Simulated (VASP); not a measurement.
# Rh (Fd-3m) in VASP: notebook, part 3 of 3

VASP 6.6.1. Earlier steps stand in the parts before.

## 5. Single point, r2SCAN

This run uses another cell than the first one, of 20.34 Å³/atom, 1.003 times its volume.

File POSCAR:

```
Rh
1.0
    0.0000000000      2.7298492524      2.7298492524
    2.7298492524      0.0000000000      2.7298492524
    2.7298492524      2.7298492524      0.0000000000
Rh
2
Direct
    0.0000000000      0.0000000000      0.0000000000
    0.2500000000      0.2500000000      0.2500000000
```

File INCAR.step1:

```
SYSTEM = Rh
PREC = Accurate
ENCUT = 520
ISMEAR = 0
SIGMA = 0.1
LREAL = .False.
LASPH = .True.
NELM = 80
NBANDS = 22
GGA = PE
ALGO = Normal
EDIFF = 1E-4
LWAVE = .True.
LCHARG = .False.
```

File INCAR.step2:

```
SYSTEM = Rh
PREC = Accurate
ENCUT = 520
EDIFF = 1E-7
ISMEAR = 0
SIGMA = 0.1
LREAL = .False.
LASPH = .True.
NELM = 80
ALGO = Normal
ISIF = 2
LWAVE = .False.
LCHARG = .False.
METAGGA = R2SCAN
LMIXTAU = .True.
NBANDS = 22
ISTART = 1
```

File KPOINTS:

```
Automatic mesh
0
Gamma
  18 18 18
  0 0 0
```

Potentials or basis: VASP PAW PBE potentials, release 64 (Rh_pv).

The run is started by

```console
cat potpaw_PBE.64/Rh_pv/POTCAR > POTCAR
cp INCAR.step1 INCAR
mpirun -np 1 vasp_std > vasp.out
cp INCAR.step2 INCAR
mpirun -np 1 vasp_std > vasp.out
```

OUTCAR:

```text
SYSTEM = Rh
   PREC = Accurate
   ENCUT = 520
   EDIFF = 1E-7
   ISMEAR = 0
   LREAL = .False.
   LASPH = .True.
   NELM = 80
   ISIF = 2
   METAGGA = R2SCAN
   ISTART = 1

 ion  position               nearest neighbor table
   1  0.000  0.000  0.000-   2 2.36   2 2.36   2 2.36   2 2.36
   2  0.250  0.250  0.250-   1 2.36   1 2.36   1 2.36   1 2.36

  LATTYP: Found a face centered cubic cell.
 ALAT       =     5.4596985048

  Lattice vectors:

[... 789 lines left out ...]
 [... further k-points ...]

------------------------ aborting loop because EDIFF is reached ----------------------------------------

  FORCE on cell =-STRESS in cart. coord.  units (eV):
  Direction    XX          YY          ZZ          XY          YZ          ZX
  --------------------------------------------------------------------------------------
  -------------------------------------------------------------------------------------
  Total        0.1578814      0.1578814      0.1578814     -0.0000000      0.0000000     -0.0000000
  in kB        6.2172096      6.2172096      6.2172096     -0.0000000      0.0000000     -0.0000000
  external PRESSURE =       6.2172096 kB  Pullay stress =       0.0000000 kB

 VOLUME and BASIS-vectors are now :
 -----------------------------------------------------------------------------
  energy-cutoff  :      520.00
  volume of cell :       40.69
      direct lattice vectors                 reciprocal lattice vectors
     0.000000000  2.729849252  2.729849252    -0.183160297  0.183160297  0.183160297
     2.729849252  0.000000000  2.729849252     0.183160297 -0.183160297  0.183160297
     2.729849252  2.729849252  0.000000000     0.183160297  0.183160297 -0.183160297

 POSITION                                       TOTAL-FORCE (eV/Angst)
 -----------------------------------------------------------------------------------
      0.00000      0.00000      0.00000        -0.000000     -0.000000     -0.000000
      1.36492      1.36492      1.36492         0.000000      0.000000      0.000000
 -----------------------------------------------------------------------------------
    total drift:                                0.000000     -0.000000      0.000000

  FREE ENERGIE OF THE ION-ELECTRON SYSTEM (eV)
  ---------------------------------------------------
  free  energy   TOTEN  =       -46.0528192442 eV

  energy  without entropy=      -46.0377078076  energy(sigma->0) =      -46.04526353
```

OUTCAR.step1:

```text
SYSTEM = Rh
   PREC = Accurate
   ENCUT = 520
   ISMEAR = 0
   LREAL = .False.
   LASPH = .True.
[... 825 lines left out ...]
      0.00000      0.00000      0.00000         0.000000      0.000000      0.000000
      1.36492      1.36492      1.36492        -0.000000     -0.000000     -0.000000
 -----------------------------------------------------------------------------------
    total drift:                                0.000000     -0.000000      0.000000

  FREE ENERGIE OF THE ION-ELECTRON SYSTEM (eV)
  ---------------------------------------------------
  free  energy   TOTEN  =       -12.2915725540 eV

  energy  without entropy=      -12.2758980420  energy(sigma->0) =      -12.28373530
```

OSZICAR.step1:

```text
N       E                     dE             d eps       ncg     rms          rms(c)
DAV:   1     0.324891005220E+03    0.32489E+03   -0.18665E+04  8684   0.145E+03
DAV:   2    -0.615437038746E+01   -0.33105E+03   -0.31813E+03  9060   0.445E+02
DAV:   3    -0.127566230035E+02   -0.66023E+01   -0.65587E+01  9768   0.733E+01
DAV:   4    -0.128142647092E+02   -0.57642E-01   -0.57635E-01  9748   0.681E+00
DAV:   5    -0.128154524356E+02   -0.11877E-02   -0.11877E-02 10056   0.997E-01    0.104E+01
DAV:   6    -0.123123526081E+02    0.50310E+00   -0.16556E+00  9594   0.125E+01    0.445E+00
DAV:   7    -0.122973689771E+02    0.14984E-01   -0.20485E-02  9132   0.147E+00    0.248E+00
DAV:   8    -0.122914881734E+02    0.58808E-02   -0.60932E-03  9738   0.823E-01    0.613E-02
DAV:   9    -0.122915725540E+02   -0.84381E-04   -0.22033E-04  8290   0.156E-01
   1 F= -.12291573E+02 E0= -.12283735E+02  d E =-.156745E-01
```

It took 7.6 min on 1 thread of Intel Xeon Platinum 8559C (Emerald Rapids), shared host; peak memory 0.27 GiB.

Results:

| Quantity | Value |
| --- | --- |
| Free energy | -46.0528 eV |
| Pressure | 0.6 GPa |
| Band gap on the k mesh | none (metal or under the smearing width) |

Caveat: the PAW data sets were made with another functional, which shifts forces and pressure a little.

## 6. Single point, r2SCAN

File POSCAR:

```
Rh
1.0
    1.3436257464      0.7757426864      2.1941051146
   -1.3436257464      0.7757426864      2.1941051146
    0.0000000000     -1.5514853727      2.1941051147
Rh
1
Direct
    0.0000000000      0.0000000000      0.0000000000
```

File INCAR.step1:

```
SYSTEM = Rh
ALGO = Normal ; EDIFF = 1E-4
ENCUT = 520 ; GGA = PE
ISMEAR = 0 ; LASPH = .TRUE.
LCHARG = .FALSE. ; LREAL = .FALSE.
LWAVE = .TRUE. ; NBANDS = 14
NELM = 100 ; PREC = Accurate
SIGMA = 0.1
```

File INCAR.step2:

```
SYSTEM = Rh
ALGO = Normal ; EDIFF = 1E-6
ENCUT = 520 ; ISIF = 2
ISMEAR = 0 ; ISTART = 1
LASPH = .TRUE. ; LCHARG = .FALSE.
LMIXTAU = .TRUE. ; LREAL = .FALSE.
LWAVE = .FALSE. ; METAGGA = R2SCAN
NBANDS = 14 ; NELM = 100
PREC = Accurate ; SIGMA = 0.1
```

File KPOINTS:

```
k-points
0
G
  9 9 9
  0 0 0
```

Potentials or basis: VASP PAW PBE potentials, release 64 (Rh_pv).

The run is started by

```console
cat potpaw_PBE.64/Rh_pv/POTCAR > POTCAR
cp INCAR.step1 INCAR
mpirun -np 1 vasp_std > vasp.out
cp INCAR.step2 INCAR
mpirun -np 1 vasp_std > vasp.out
```

OUTCAR:

```text
SYSTEM = Rh
   EDIFF = 1E-6
   ENCUT = 520
   ISIF = 2
   ISMEAR = 0
   ISTART = 1
   LASPH = .TRUE.
   LREAL = .FALSE.
   METAGGA = R2SCAN
   NELM = 100
   PREC = Accurate

 ion  position               nearest neighbor table
   1  0.000  0.000  0.000-

  LATTYP: Found a face centered cubic cell.
 ALAT       =     3.8003168594

  Lattice vectors:

 A1 = (   1.3436257464,   0.7757426864,   2.1941051146)
 A2 = (  -1.3436257464,   0.7757426864,   2.1941051146)
 A3 = (   0.0000000000,  -1.5514853727,   2.1941051147)
[... 587 lines left out ...]
     14      35.8608      0.00000

 [... further k-points ...]

------------------------ aborting loop because EDIFF is reached ----------------------------------------

  FORCE on cell =-STRESS in cart. coord.  units (eV):
  Direction    XX          YY          ZZ          XY          YZ          ZX
  --------------------------------------------------------------------------------------
  -------------------------------------------------------------------------------------
  Total        0.1026846      0.1026846      0.1026821      0.0000000     -0.0000000     -0.0000000
  in kB       11.9897824     11.9897824     11.9894923      0.0000000     -0.0000000     -0.0000000
  external PRESSURE =      11.9896857 kB  Pullay stress =       0.0000000 kB

 VOLUME and BASIS-vectors are now :
 -----------------------------------------------------------------------------
  energy-cutoff  :      520.00
  volume of cell :       13.72
      direct lattice vectors                 reciprocal lattice vectors
     1.343625746  0.775742686  2.194105115     0.372127433  0.214847874  0.151922226
    -1.343625746  0.775742686  2.194105115    -0.372127433  0.214847874  0.151922226
     0.000000000 -1.551485373  2.194105115     0.000000000 -0.429695747  0.151922226

 POSITION                                       TOTAL-FORCE (eV/Angst)
 -----------------------------------------------------------------------------------
      0.00000      0.00000      0.00000         0.000000     -0.000000     -0.000000
 -----------------------------------------------------------------------------------
    total drift:                               -0.000000      0.000000      0.000000

  FREE ENERGIE OF THE ION-ELECTRON SYSTEM (eV)
  ---------------------------------------------------
  free  energy   TOTEN  =       -24.1286733467 eV

  energy  without entropy=      -24.1215524973  energy(sigma->0) =      -24.12511292
```

Wall time 20 s (1 thread of Intel Xeon Platinum 8488C (Sapphire Rapids), shared host); peak memory 0.13 GiB.

What came out:

```yaml
Free_energy: -24.1287 eV
Pressure: 1.2 GPa
Band_gap_on_the_k_mesh: none (metal or under the smearing width)
```

Levels at points of the mesh, in eV from the Fermi level:
```csv
k point,band 6,band 7,band 8,band 9,band 10,band 11
"(0.00, 0.00, 0.00)",-3.12,-3.12,-1.01,-1.01,16.80,17.41
```

Caveat: the PAW data sets were made with another functional, which shifts forces and pressure a little.

## 7. The runs side by side

| task | cell | k mesh | cutoff (eV) | mesh quality | gap on the mesh (eV) | pressure (GPa) |
| --- | --- | --- | --- | --- | --- | --- |
| single point | Fd-3m, 20.28 Å³/atom | 6 × 6 × 6 | 520 | not flagged | none | 0.7 |
| relaxation of cell and atoms | relaxed | 6 × 6 × 6 | 600 | coarse | none | 0.2 |
| single point | Fd-3m, 15.75 Å³/atom | 6 × 6 × 6 | 520 | coarse | none | 71.9 |
| single point | Fd-3m, 20.34 Å³/atom | 18 × 18 × 18 | 520 | not flagged | none | 0.6 |
| single point | Fm-3m, 13.72 Å³/atom | 9 × 9 × 9 | 520 | not flagged | none | 1.2 |

Alike in all rows: level r2SCAN; potentials or basis VASP PAW PBE potentials, release 64 (Rh_pv); no spin polarisation; smearing gaussian 0.1 eV.

Caveats: some runs use coarse meshes; the PAW data sets were made with another functional, which shifts forces and pressure a little; the volume moved by over 15 % at a fixed basis, so the end points are rough (some runs); the pressure on the cell as given is tens of GPa (some runs).

Total energies depend on the potentials used, so only differences within one code and one set of settings carry meaning.
